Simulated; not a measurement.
**Settings compared: AlN**

Input:

```yaml
crystal:
  lattice:
    - [2.848318, 0.0, 0.0]
    - [0.0, 2.848318, 0.0]
    - [0.0, 0.0, 2.848318]
  atoms:
    - { symbol: Al, position: [0.0, 0.0, 0.0] }
    - { symbol: "N", position: [0.5, 0.5, 0.5] }
  symmetry: { tolerance: 0.0003 }
kpoints:
  mp_grid: { grid: [6, 6, 6], shift: [0, 0, 0] }
magnetization:
  spin_polarized: false
scf:
  occupations: { method: fermi_dirac }
hamiltonian:
  pseudopotentials: { kind: paw }
  xc: pbe
basis:
  ecutwfc: 420
output:
  forces: true
  stress: true
  eigenvalues: true
```

Launch command:

```bash
dft run input.yaml --threads 1 --pin off --max-ram 2560MiB --backend cpu --events-out ev --progress --plain --runs-dir out
```

Origin of the cell: a known structure type with other elements, at an estimated volume, so it need not be a known compound.

The smearing width isn't typed, so it takes its default of 0.1 eV.

Output of this run (shortened):

```
SCF iter   1: F=—  HF=-920.222320 eV  Δρ=1.53e-3  dr2=3.29e-4
SCF iter   2: F=—  HF=-920.222019 eV  Δρ=8.17e-4  dr2=8.45e-5
SCF iter   3: F=—  HF=-920.222151 eV  Δρ=2.45e-4  dr2=1.56e-5
SCF iter   4: F=—  HF=-920.222150 eV  Δρ=1.20e-4  dr2=3.89e-6
SCF iter   5: F=-920.222149 eV  HF=-920.222149 eV  Δρ=1.32e-5  dr2=4.52e-8
SCF iter   6: F=-920.222149 eV  HF=-920.222149 eV  Δρ=2.93e-6  dr2=2.39e-9
SCF 1 converged in 6 iterations: F = -920.222149 eV  dr2 = 2.39e-9
SCF converged after 6 iterations
Free energy (F): -920.222149 eV
Harris-Foulkes:  -920.222149 eV  (|F-HF|=1.90e-9)
Internal energy: -920.190229 eV  (E = F + TS)
E sigma→0 (E₀):  -920.206189 eV
Entropy (-TS):   -0.031920 eV (-15.960 meV/atom)
Fermi energy:    8.396066 eV
--- Per-component energies (eV) ---
  E_band       = 18.275509
  E_kinetic    = 146.333624
  E_local      = -192.393614  (includes V_loc(G=0)·N_el)
  E_nonlocal   = 54.333442
  E_hartree    = 66.919297
  E_xc         = -98.045825
  E_vxc        = -103.113310  (∫ρ·V_xc dr)
  E_paw        = -592.677706  (= ΣΔE_a)
  E_vpaw       = -20.724065  (= ΣTr[D̂ρ^β])
  E_aug_tail   = 0.000084  (compensation charges beyond the density's cutoff)
  E_ewald      = -304.659532
  E_smearing   = -0.031920  (= −TS)
  Σ components = -920.222149   (vs F -920.222149, Δ=0.00e0)
--- Forces (eV/Å), atoms counted from 1 ---
  atom   1  Al    -0.000000     0.000000    -0.000000
  atom   2  N      0.000000    -0.000000    -0.000000
  max |Σ_I F_I| component: 0.0 eV/Å
--- Stress (GPa, compression-positive) ---
      -28.595607      -0.000000       0.000000
       -0.000000     -28.595607       0.000000
        0.000000       0.000000     -28.595607
  P = ⅓ Tr σ = -28.5956 GPa (-285.956 kbar)
```

The same input was run again with these changes:

1. `kpoints.mp_grid.grid` [6, 6, 6] → [2, 2, 2]; `basis.ecutwfc` 420 → "36.7 Ry"; `magnetization` { spin_polarized: false } → { spin_polarized: true } (starts: ferro); typed moments: Al1 3, N2 2
2. `basis.ecutwfc` 420 → "33.1 Ry"
3. `scf.occupations.method` fermi_dirac → gaussian; `scf.occupations.width` default → 0.15; `crystal.symmetry` { tolerance: 0.0003 } → { detect: false }; `scf.n_extra_bands` default → 4
4. `total_charge` default → 0.5; `scf.max_iter` default → 75

```
 run        end  SCF iterations  P (GPa)  max force component (eV/Å)  moment (μB)  ΔE(σ→0) (meV/atom)
base  converged               6   -28.60                       0.000            –                   0
   1  converged              12    -6.53                       0.000         1.00              577.44
   2  converged               6   -28.59                       0.000            –               -1.99
   3  converged               6   -28.80                       0.000            –                0.75
   4  converged               7        –                       0.000            –                   –
```

Energies are compared only where functional, datasets, charge and starting cell are the same.

Not properties of the system: run 1 (too coarse or loose: `kpoints.mp_grid.grid` = [2, 2, 2]), run 4 (a charge that the system can't hold).

Caveats of the base run: no spin, though holes on the anions or broken bonds may carry moments; the given cell is far from equilibrium, with atoms too close or a volume far off; the k mesh is coarse if the cell is a metal.

Run 1: one start, so the magnetic state may not be the lowest.
Run 4: charged cell with a uniform background, whose pressure depends on convention.

Time of the base run: 1 s of wall time on 1 CPU thread(s) of a shared host, from the program's own first density.
